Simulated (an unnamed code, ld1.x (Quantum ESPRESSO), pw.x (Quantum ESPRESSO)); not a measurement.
# From atom to crystal: TM potential for hafnium

| Quantity | Value |
| --- | --- |
| Element | Hf |
| Generator | ld1.x (Quantum ESPRESSO) 7.5 |
| Type | norm-conserving Troullier–Martins (Kleinman–Bylander form) |
| Functional | LDA (PW92) |
| Relativity | scalar-relativistic |
| Frozen core | [Xe] 4f14 |
| Valence charge | 4 |
| Reference configuration | 5d2 6s2 6p0 |
| Partial waves | 6p (bound, empty): rc 3.85 bohr; 5d (bound): rc 3.05 bohr; 6s (bound): rc 2.45 bohr |
| Local potential | the s channel |
| Core correction | Bessel-smoothed model core, default radius (core density twice the valence density) |

Atomic tests: cutoffs needed: 18 Ry and 25 Ry (the cutoffs (Ry, on a coarse ladder) from which the occupation-weighted sum of valence levels, in a spherical-Bessel basis at the reference potential, stays within 10 and 1 mRy of its value at 400 Ry); ghost test: no extra level below or beside the all-electron valence levels (p, d, s, f tested) (spherical-Bessel basis up to 400 Ry, 20 bohr box); largest excitation error: -280 meV (all-electron minus pseudo) for 5d1 6s0 6p0, out of 7 test configurations.

Crystal test: sc Hf in pw.x 7.5, no spin, 12³ k-points, Fermi–Dirac smearing 0.01 Ry, cutoffs 50/200 Ry. The reference is all-electron LAPW (unnamed code) with the same functional, mesh and smearing; V0 and B0 come from Birch–Murnaghan fits to the pressures at five volumes. Errors are pseudo minus all-electron; Δ is the rms difference of the E(V) curves that follow from these fits, minima aligned, over ±6 % about the mean V0. Mesh and smearing are coarse, so the numbers serve the comparison and aren't converged zero-temperature values; the lattice is a test structure that the element need not adopt.

All-electron: a0 = 2.830 Å (V0 = 22.66 Å³/atom), B0 = 85.3 GPa.

Task: How far does the potential miss the all-electron equation of state?

Result: mean pressure error (GPa): +1.20; a0 (Å): 2.843; a0 error (%): +0.48; B0 error (%): -2.0; Δ (meV/atom): 6.0. The largest radius (3.85 bohr) exceeds half the bond length (2.68 bohr), so the spheres overlap, which is one possible source of error among others.

```csv
V (Å³/atom),P all-electron (GPa),P pseudo (GPa)
21.643,4.23,5.53
22.212,1.74,3.01
22.782,-0.47,0.74
23.352,-2.45,-1.30
23.921,-4.22,-3.14
```

Task: At the middle volume, how do free energy and pressure move when the wave cutoff is lowered (ecutrho kept at four times it)?

Result:

```csv
cutoff (Ry),shift of F (meV/atom),shift of P (GPa)
22,+14.0,-0.58
30,+3.4,-0.02
40,+0.7,-0.03
```

The run at the middle volume (84 k-points, 6 iterations) took about 4.6 s on one core of a shared host (Neoverse-V1, 32 threads, 247 GiB, load 24).
